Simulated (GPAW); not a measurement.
Crystal: NbW.

```
CELL_PARAMETERS angstrom
0.00000 2.67934 2.67934
2.67934 0.00000 2.67934
2.67934 2.67934 0.00000
ATOMIC_POSITIONS crystal
Nb 0.00000 0.00000 0.00000
W 0.50000 0.50000 0.50000
```

The cell was built by a generator and needn't be a form met in nature.

- Program: GPAW 26.7.0
- Task: relaxation of cell and atoms
- Functional: PBEsol
- Potentials or basis: PAW data sets generated in the run's folder for this functional
- Cutoff: 600 eV
- Basis: pw
- k mesh: 6 × 6 × 6
- Occupations: fermi-dirac, width 0.05 eV
- Spin: no spin polarisation

At the start: pressure -6.5 GPa; volume 19.23 Å³/atom.

How do energy, volume and symmetry change on relaxing?

Over 4 steps the energy falls by 16.9 meV/atom and the volume is 18.47 Å³/atom (-4.0 %); space group Fm-3m (No. 225, to 0.05 Å).

Step by step:
```csv
step,energy change (eV),largest force (eV/Å),pressure (GPa),volume (Å³)
1,0.0000,0.0000,-6.52,38.47
2,-0.0215,0.0000,-3.96,37.83
3,-0.0338,0.0000,0.20,36.90
4,-0.0337,0.0000,0.00,36.94
```

Final structure:
```yaml
crystal:
  lattice:
    - [0.00000, 2.64347, 2.64347]
    - [2.64347, 0.00000, 2.64347]
    - [2.64347, 2.64347, 0.00000]
  atoms:
    - { symbol: Nb, position: [0.00000, 0.00000, 0.00000] }
    - { symbol: W, position: [0.50000, 0.50000, 0.50000] }
```

Caveat: the real-space grid changes only in steps as the cell moves.

Run time: the PBEsol cell relaxation behind this (2 atoms in its input) took 44 s of wall time on one thread of Arm Neoverse V2. The host was shared with other jobs, which can slow a run.
